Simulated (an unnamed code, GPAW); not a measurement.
# Geometry or basis: what sets the conductance of ethane-1,2-dithiol between two Pd chains

Aim: the conductance of ethane-1,2-dithiol between two Pd chains after relaxation, and whether geometry, basis or functional moves it most.

Method: unnamed-code plane waves; relaxation of the junction with the lead ends held; PAW set soft_1, in the first sound run; inputs show where later runs differ, in GPAW 26.7.0 and the unnamed code.

Report form: the programs' logs are mostly left out.

### 1. Set-up

The cell holds 24 atoms: 16 Pd, 2 S, 4 H and 2 C. Its edges and angles: a = 9.336 Å, b = 9.000 Å, c = 44.675 Å, α = 90.0°, β = 90.0°, γ = 90.0°. Regions: left lead, 8 atoms (8 Pd); channel, 8 atoms (2 S, 4 H and 2 C); right lead, 8 atoms (8 Pd). Vacuum lies along a and b. The structure is stacked along c, and the current runs across the ab planes.

### 2. Relaxation

Transmission follows bond lengths closely, so the atoms between the held lead ends are relaxed first, from a slightly shaken start that lets symmetry break.

input.yaml reads:

```yaml
crystal:
  lattice:
    - [9.3357364507, 0.0, 0.0]
    - [0.0, 9.0, 0.0]
    - [0.0, 0.0, 44.6753179634]
  atoms:
    - { symbol: Pd, position: [0.5, 0.5, 0.0279796554] }
    - { symbol: Pd, position: [0.5, 0.5, 0.0839389661] }
    - { symbol: Pd, position: [0.5, 0.5, 0.1398982768] }
    - { symbol: Pd, position: [0.5, 0.5, 0.1958575876] }
    - { symbol: Pd, position: [0.5, 0.5, 0.2518168983] }
    - { symbol: Pd, position: [0.5, 0.5, 0.307776209] }
    - { symbol: Pd, position: [0.5043405702, 0.5011436353, 0.3629545582] }
    - { symbol: Pd, position: [0.4993988075, 0.4988684513, 0.4195419432] }
    - { symbol: S, position: [0.3771082634, 0.4042295745, 0.4629817128] }
    - { symbol: H, position: [0.6482504633, 0.5133184379, 0.4873442987] }
    - { symbol: H, position: [0.4101097911, 0.6314616794, 0.4912748724] }
    - { symbol: C, position: [0.4241340257, 0.5127797326, 0.4953913151] }
    - { symbol: C, position: [0.5743697018, 0.4854851142, 0.503736189] }
    - { symbol: H, position: [0.5935651343, 0.3603322512, 0.5106493857] }
    - { symbol: H, position: [0.348999316, 0.4905738734, 0.5127742159] }
    - { symbol: S, position: [0.6180791622, 0.5869410335, 0.537504436] }
    - { symbol: Pd, position: [0.5063107168, 0.5019060802, 0.581186108] }
    - { symbol: Pd, position: [0.497179391, 0.4982279424, 0.6360409031] }
    - { symbol: Pd, position: [0.5, 0.5, 0.692223791] }
    - { symbol: Pd, position: [0.5, 0.5, 0.7481831017] }
    - { symbol: Pd, position: [0.5, 0.5, 0.8041424124] }
    - { symbol: Pd, position: [0.5, 0.5, 0.8601017232] }
    - { symbol: Pd, position: [0.5, 0.5, 0.9160610339] }
    - { symbol: Pd, position: [0.5, 0.5, 0.9720203446] }
kpoints:
  mp_grid: { grid: [1, 1, 2] }
hamiltonian:
  xc: pbe
  pseudopotentials: { kind: paw, paw: { folder: soft_1 } }
scf:
  occupations: { method: fermi_dirac, width: 0.1 }
relax:
  f_tol: 0.03
  max_steps: 80
  constraints: [{ sites: [0, 1, 2, 3, 4, 5, 18, 19, 20, 21, 22, 23] }]
```

Command:

```sh
$ dft run input.yaml --threads 4 --pin off --max-ram 8192MiB --backend cpu --events-out ev --progress --plain --runs-dir out
```

It took 6.7 min on 4 threads of Arm Neoverse V1, shared host; peak memory 5.8 GiB; 26 min of CPU time.

Step by step:

```tsv
step	energy less that of the first step (eV)	largest force component (eV/Å)
1	0.0000	3.3423
2	-0.5893	1.2920
3	-0.7694	0.3577
4	-0.8704	0.2318
5	-0.9391	0.1460
6	-0.9825	0.2350
7	-1.0407	0.2345
8	-1.0866	0.2158
9	-1.1260	0.1064
10	-1.1464	0.2029
11	-1.1571	0.2544
12	-1.1664	0.1051
13	-1.1703	0.0722
14	-1.1717	0.0094
15	-1.1721	0.0078
```

The atoms that moved most (Å):

```tsv
atom	dx	dy	dz	length
S9	1.719	0.210	-0.392	1.775
S16	-1.668	-0.135	0.371	1.714
H10	-0.053	-0.324	1.338	1.377
H15	0.083	0.284	-1.343	1.375
H11	0.869	0.172	-0.358	0.955
H14	-0.898	-0.103	0.272	0.944
Pd17	-0.668	-0.396	0.367	0.858
Pd8	0.618	0.384	-0.399	0.830
```

Final coordinates:

```cif
data_structure
_symmetry_space_group_name_H-M 'P 1'
_symmetry_Int_Tables_number 1
_cell_length_a 9.3357
_cell_length_b 9.0000
_cell_length_c 44.6753
_cell_angle_alpha 90.000
_cell_angle_beta 90.000
_cell_angle_gamma 90.000
_cell_volume 3753.69
loop_
_atom_site_label
_atom_site_type_symbol
_atom_site_fract_x
_atom_site_fract_y
_atom_site_fract_z
_atom_site_occupancy
Pd1 Pd 0.50000 0.50000 0.02798 1
Pd2 Pd 0.50000 0.50000 0.08394 1
Pd3 Pd 0.50000 0.50000 0.13990 1
Pd4 Pd 0.50000 0.50000 0.19586 1
Pd5 Pd 0.50000 0.50000 0.25182 1
Pd6 Pd 0.50000 0.50000 0.30778 1
Pd7 Pd 0.44500 0.45626 0.36243 1
Pd8 Pd 0.56561 0.54155 0.41062 1
S9 S 0.56119 0.42755 0.45421 1
H10 H 0.64260 0.47732 0.51729 1
H11 H 0.50317 0.65057 0.48327 1
C12 C 0.47467 0.53262 0.48496 1
C13 C 0.52585 0.46681 0.51504 1
H14 H 0.49732 0.34887 0.51674 1
H15 H 0.35793 0.52209 0.48271 1
S16 S 0.43936 0.57190 0.54580 1
Pd17 Pd 0.43478 0.45795 0.58939 1
Pd18 Pd 0.55545 0.54323 0.63757 1
Pd19 Pd 0.50000 0.50000 0.69222 1
Pd20 Pd 0.50000 0.50000 0.74818 1
Pd21 Pd 0.50000 0.50000 0.80414 1
Pd22 Pd 0.50000 0.50000 0.86010 1
Pd23 Pd 0.50000 0.50000 0.91606 1
Pd24 Pd 0.50000 0.50000 0.97202 1
```

This step gave:

* free energy: -113897.9772 eV
* smearing term TS: 1.732 eV
* symmetry operations: 1

The relaxation lowered the energy of the cell by 1.17 eV.

### 3. Plane-wave reference (PBE)

A plane-wave run comes first: its basis does not favour the atoms, so it serves as the reference for the orbital bases.

This step: unnamed-code plane waves; Landauer transmission by layers, zero bias; PAW set soft_1 (unnamed code).

input.yaml reads:

```yaml
crystal:
  lattice:
    - [9.3357364507, 0.0, 0.0]
    - [0.0, 9.0, 0.0]
    - [0.0, 0.0, 44.6753179634]
  atoms:
    - { symbol: Pd, position: [0.5, 0.5, 0.0279796554] }
    - { symbol: Pd, position: [0.5, 0.5, 0.0839389661] }
    - { symbol: Pd, position: [0.5, 0.5, 0.1398982768] }
    - { symbol: Pd, position: [0.5, 0.5, 0.1958575876] }
    - { symbol: Pd, position: [0.5, 0.5, 0.2518168983] }
    - { symbol: Pd, position: [0.5, 0.5, 0.307776209] }
    - { symbol: Pd, position: [0.4450038815, 0.4562631619, 0.3624317191] }
    - { symbol: Pd, position: [0.5656128107, 0.541553126, 0.4106158608] }
    - { symbol: S, position: [0.561189923, 0.4275456586, 0.454205839] }
    - { symbol: H, position: [0.6425958699, 0.4773192589, 0.5172864538] }
    - { symbol: H, position: [0.5031745579, 0.6505728887, 0.4832681326] }
    - { symbol: C, position: [0.4746717767, 0.5326204179, 0.4849588743] }
    - { symbol: C, position: [0.5258479471, 0.4668128233, 0.5150426668] }
    - { symbol: H, position: [0.4973236401, 0.3488675061, 0.5167376617] }
    - { symbol: H, position: [0.3579269028, 0.5220902366, 0.4827141098] }
    - { symbol: S, position: [0.4393621136, 0.5719030321, 0.5457981726] }
    - { symbol: Pd, position: [0.4347761158, 0.4579494368, 0.5893939193] }
    - { symbol: Pd, position: [0.5554498335, 0.5432346832, 0.6375712148] }
    - { symbol: Pd, position: [0.5, 0.5, 0.692223791] }
    - { symbol: Pd, position: [0.5, 0.5, 0.7481831017] }
    - { symbol: Pd, position: [0.5, 0.5, 0.8041424124] }
    - { symbol: Pd, position: [0.5, 0.5, 0.8601017232] }
    - { symbol: Pd, position: [0.5, 0.5, 0.9160610339] }
    - { symbol: Pd, position: [0.5, 0.5, 0.9720203446] }
kpoints:
  mp_grid: { grid: [1, 1, 2] }
hamiltonian:
  xc: pbe
  pseudopotentials: { kind: paw, paw: { folder: soft_1 } }
scf:
  occupations: { method: fermi_dirac, width: 0.1 }
output:
  transmission:
    leads: [[0, 1]]
    e_range: [-2, 2]
    de: 0.025
    kmesh: [1, 1]
    reduced_basis: true
  write_potential: true
  write_density: true
  volumetric_format: npy
  elf: true
```

The job ended after 3.9 min (4 threads; peak memory 6.1 GiB).

This step gave:

```yaml
free_energy: -113897.9771 eV
lead_level: 0 eV from the Fermi level
transmission_at_the_fermi_level_one_spin: 0.7420
open_channels_of_the_lead_at_the_fermi_level_one_spin: 4
step_of_the_potential_along_the_lead: 2.1 meV
offset_of_the_lead: 0 Å
filling_of_the_lead_less_its_bulk_value_in_size: 10.2 meV
conductance: 0.7004 G₀
```

One spin. Table of transmission, zone mean by energy, zero at the Fermi level:

energy (eV), transmission, zone mean and a bar:
```
   -2.000       0.12 ###
   -1.800       0.06 #
   -1.600       0.04 
   -1.400       0.06 #
   -1.200       0.67 ###################
   -1.150       0.93 ###########################
   -1.000       0.17 ####
   -0.800       0.10 ##
   -0.650       0.23 ######
   -0.600       0.19 #####
   -0.475       0.44 ############
   -0.400       0.23 ######
   -0.200       0.61 #################
   -0.100       1.03 ##############################
    0.000       0.74 #####################
    0.200       0.12 ###
    0.400       0.10 ##
    0.600       0.08 ##
    0.800       0.06 #
    1.000       0.04 #
    1.200       0.03 
    1.400       0.03 
    1.600       0.03 
    1.800       0.02 
    2.000       0.02
```

One spin. The open channels, zone mean by energy, zero at the Fermi level:

```tsv
energy (eV)	open channels, zone mean
-2.000	3
-1.900	3
-1.800	3
-1.700	3
-1.600	3
-1.500	3
-1.400	3
-1.300	3
-1.200	3
-1.100	5
-1.000	5
-0.900	5
-0.800	5
-0.700	5
-0.600	5
-0.500	4
-0.400	4
-0.300	4
-0.200	4
-0.100	4
0.000	4
0.100	4
0.200	1
0.300	1
0.400	1
0.500	1
0.600	1
0.700	1
0.800	1
0.900	1
1.000	1
1.100	1
1.200	1
1.300	1
1.400	1
1.500	1
1.600	1
1.700	1
1.800	1
1.900	1
2.000	1
```

Crystal 0, spin -, k parallel (0, 0); distinct values, listed up to 1.5 1/Å. Im kz of the slowest decaying states against energy, zero at the Fermi level:

```tsv
energy (eV)	decay 1 (Å⁻¹)	decay 2 (Å⁻¹)	decay 3 (Å⁻¹)	decay 4 (Å⁻¹)
-2.0000	0.728	0.818	0.819	1.34
-1.7500	0.666	0.702	0.703	1.32
-1.5000	0.541	0.542	0.595	1.30
-1.2500	0.240	0.242	0.515	1.27
-1.0000	0.418	1.25	1.26	1.26
-0.7500	0.290	1.22	1.23	1.23
-0.5000	0.267	0.267	1.20	1.20
-0.2500	0.520	0.520	1.17	1.18
0.0000	0.656	0.656	1.14	1.15
0.2500	0.118	0.119	0.143	0.752
0.5000	0.205	0.206	0.266	0.825
0.7500	0.255	0.256	0.348	0.884
1.0000	0.289	0.289	0.411	0.933
1.2500	0.311	0.311	0.464	0.974
1.5000	0.324	0.324	0.509	0.957
1.7500	0.329	0.330	0.548	0.921
2.0000	0.327	0.327	0.582	0.884
```

Crystal 0, spin -, k parallel (0, 0). Re kz of states that move upwards against energy, zero at the Fermi level:

```tsv
energy (eV)	channel 1 (Å⁻¹)	channel 2 (Å⁻¹)	channel 3 (Å⁻¹)	channel 4 (Å⁻¹)	channel 5 (Å⁻¹)
-2.000	-0.781	-0.780	0.603	-	-
-1.800	-0.711	-0.710	0.637	-	-
-1.600	-0.646	-0.646	0.672	-	-
-1.400	-0.586	-0.585	0.707	-	-
-1.200	-0.527	-0.527	0.744	-	-
-1.000	-0.470	-0.470	0.487	0.487	0.784
-0.800	-0.413	-0.413	0.751	0.751	0.826
-0.600	-0.355	-0.354	0.873	1.10	1.10
-0.400	-0.294	-0.293	0.204	0.927	-
-0.200	-0.226	-0.225	0.335	0.993	-
0.000	-0.141	-0.140	0.425	1.08	-
0.200	0.497	-	-	-	-
0.400	0.557	-	-	-	-
0.600	0.609	-	-	-	-
0.800	0.655	-	-	-	-
1.000	0.695	-	-	-	-
1.200	0.732	-	-	-	-
1.400	0.765	-	-	-	-
1.600	0.796	-	-	-	-
1.800	0.825	-	-	-	-
2.000	0.853	-	-	-	-
```

The electrostatic potential energy of an electron (with the applied field's), less the Fermi level, planar mean oscillates, so the rows of the table below give means over windows of 2.38 Å about each position, cut where the curve ends. Its first 14 maxima inside the range that stand out by 2 % of the span (Å: eV): 2.5: 5.05, 5.1: 5.04, 7.4: 5.04, 10.0: 5.04, 12.5: 5.04, 14.9: 4.96, 17.3: 4.70, 19.4: 4.80, 21.0: 4.32, 22.3: 4.51, 23.7: 4.32, 25.3: 4.80, 27.4: 4.69, 29.8: 4.96. Its first 14 minima: 1.2: 3.44, 3.7: 3.43, 6.3: 3.43, 8.8: 3.43, 11.3: 3.43, 13.7: 3.41, 16.2: 3.35, 18.3: 3.39, 20.4: 3.90, 21.6: 3.52, 23.1: 3.52, 24.3: 3.90, 26.4: 3.39, 28.4: 3.35.

Electrostatic potential energy of an electron (with the applied field's), less the Fermi level, planar mean against z; means over each step:

z (Å), electrostatic potential energy of an electron (with the applied field's), less the Fermi level, planar mean (eV) and a bar from the least value:
```
     1.19       4.26 ########################
     3.57       4.26 #########################
     5.95       4.27 #########################
     8.33       4.27 #########################
    10.71       4.28 ##########################
    13.09       4.28 ##########################
    15.47       4.21 ####################
    17.85       4.06 #######
    20.23       4.23 ######################
    22.61       3.99 ##
    24.99       4.19 ##################
    27.37       3.96 
    29.75       4.24 #######################
    32.13       4.33 ##############################
    34.51       4.33 ##############################
    36.89       4.32 ##############################
    39.27       4.32 #############################
    41.65       4.31 ############################
    44.03       4.04 ######
```

The valence density, planar mean oscillates, so the rows of the table below give means over windows of 2.53 Å about each position, cut where the curve ends. Its first 14 maxima inside the range that stand out by 2 % of the span (Å: e/Å³): 1.2: 0.207, 3.7: 0.208, 6.3: 0.209, 8.8: 0.208, 11.3: 0.206, 13.7: 0.207, 16.2: 0.208, 18.3: 0.210, 21.6: 0.0689, 23.1: 0.0689, 26.4: 0.210, 28.4: 0.208, 31.0: 0.207, 33.4: 0.206. Its first 14 minima: 2.5: 0.0143, 5.1: 0.0145, 7.4: 0.0145, 10.0: 0.0143, 12.5: 0.0144, 15.0: 0.0155, 17.3: 0.0210, 19.4: 0.0293, 22.3: 0.0376, 25.3: 0.0293, 27.4: 0.0210, 29.6: 0.0155, 32.2: 0.0144, 34.7: 0.0143.

The valence density, planar mean by z; means over each step:

```tsv
z (Å)	valence density, planar mean (e/Å³)
1.26	0.0848
3.79	0.0849
6.33	0.0849
8.86	0.0849
11.39	0.0849
13.92	0.0852
16.45	0.0890
18.98	0.0924
21.51	0.0505
24.04	0.0488
26.57	0.0902
29.10	0.0874
31.63	0.0857
34.16	0.0857
36.69	0.0858
39.22	0.0859
41.75	0.0860
44.28	0.116
```

ELF in the ca plane at fractional y = 0.522, with atoms of Pd and C and H within 0.2 Å of it. It is the smooth field of the valence electrons, not physical close to the nuclei.

Ten even steps from '0' (0.00 × 1e-1) to '9' (9.98 × 1e-1), each cell a mean:
```
00000000000000000000000000000000000000000000
00000000000000000000000000000000000000000000
00000000000000000000000000000000000000000000
00000000000000000000000000000000000000000000
00110000110000024200000000000000000000000000
01111112332000378620000000000011000000000000
11221124553001699830000000001111100001100000
12332136764001799930000000001222211111111111
24443247874101699830011111112344311122111111
34333257765322588621232112112433422233321123
34223357777556666655553222213322432344432234
23443256677447866876773233322433422332342233
23332244456216767874674344322344322343342233
12222222136776434764673344421222221234432124
11111110048997302688873344421111111122221112
11111000059998202688862233211111111111111111
00000000059998201578742122210000000011110001
00000000048995001455421111110000000000000000
00000000015752000233110011100000000000000000
00000000001210000011000000000000000000000000
00000000000000000000000000000000000000000000
00000000000000000000000000000000000000000000
00000000000000000000000000000000000000000000
00000000000000000000000000000000000000000000
```
Columns run along c (16.0 Å, from fractional 0.39 to 0.75 of the cell), rows up along a (9.3 Å). Atoms in or near the plane, at fractional coordinates: Pd at (0.41, 0.57), C at (0.48, 0.47), H at (0.48, 0.36), Pd at (0.64, 0.56), Pd at (0.69, 0.50).

Valence density in the ca plane at fractional y = 0.522, with atoms of Pd and C and H within 0.2 Å of it. It is the smooth field of the valence electrons, not physical close to the nuclei.

Ten steps, logarithmic in the rise over the least value, from '0' (0 e/Å³) to '9' (13 e/Å³), each cell a mean:
```
00000000000000000000000000000000000000000000
00000000000000000000000000000000000000000000
00000000000000000000000000000000000000000000
00000000000000000000000000000000000000000000
00000000000000000000000000000000000000000000
00000000000000000000000000000000000000000000
00000000000000000001110000000000000000000000
00000000000000000123321111100001221000000000
11100111110000001257753222211012332100000000
54211245421001111479974333322223443111000011
87522578742122222479984333333334443322211222
99633699863235543368863333345555544443323443
98633689853357763234432222345554444444435775
76422467632357763211111111235543233444445776
32111123211245542100000000135532113444334665
10000011100122221000000000124421011233222332
00000000000001100000000000012210000111111111
00000000000000000000000000000000000000000000
00000000000000000000000000000000000000000000
00000000000000000000000000000000000000000000
00000000000000000000000000000000000000000000
00000000000000000000000000000000000000000000
00000000000000000000000000000000000000000000
00000000000000000000000000000000000000000000
```
Columns run along c (16.0 Å, from fractional 0.25 to 0.61 of the cell), rows up along a (9.3 Å). Atoms in or near the plane, at fractional coordinates: Pd at (0.31, 0.50), Pd at (0.41, 0.57), C at (0.48, 0.47), H at (0.48, 0.36).

Electrostatic potential energy in the ca plane at fractional y = 0.522, with atoms of Pd and C and H within 0.2 Å of it. With pseudopotentials it is smooth inside the atoms' cores, unlike the true potential.

Ten even steps from '0' (-45 eV) to '9' (2 eV), each cell a mean:
```
99999999999999999999999999999999999999999999
99999999999999999999999999999999999999999999
99999999999999999999999999999999999999999999
99999999999999999999999999999999999999999999
99999999999999999999999999999999999999999999
99999999999999999999999999999999999999999999
99999999999999999999999999999999999999999999
99999987789999999999889999999999998889999999
99999741258988999998779999999999974347999999
99998500016876889998779999999999840004887557
98888500016766776675358889999899720002773002
75578720037877740154246546886568840004861000
41147875689998720037665102663126875458871000
40047999999999851268885002661015898899985224
64468999999999973589987425774237999999998878
88889999999999972599999878988778999999999999
99999999999999987899999999999999999999999999
99999999999999999999999999999999999999999999
99999999999999999999999999999999999999999999
99999999999999999999999999999999999999999999
99999999999999999999999999999999999999999999
99999999999999999999999999999999999999999999
99999999999999999999999999999999999999999999
99999999999999999999999999999999999999999999
```
Columns run along c (16.0 Å, from fractional 0.35 to 0.71 of the cell; values clipped at the 3rd and 97th percentile), rows up along a (9.3 Å). Atoms in or near the plane, at fractional coordinates: Pd at (0.41, 0.57), C at (0.48, 0.47), H at (0.48, 0.36), Pd at (0.64, 0.56), Pd at (0.69, 0.50).

The largest of the program's own error estimates on the conductance is 7.5 %. T at the Fermi level is 0.742 of 4 open channels a spin.

[end of part 1 of 3]

[Logs are printed without paths, hosts, clocks, repeated set-up lines and the standing remarks that a program may print on its own settings, such as how far it seeks lower states.]

[Hosts, paths, dates, database ids (printed as entryN), source tags and the programs' standing remarks are cut or masked in the printed files.]
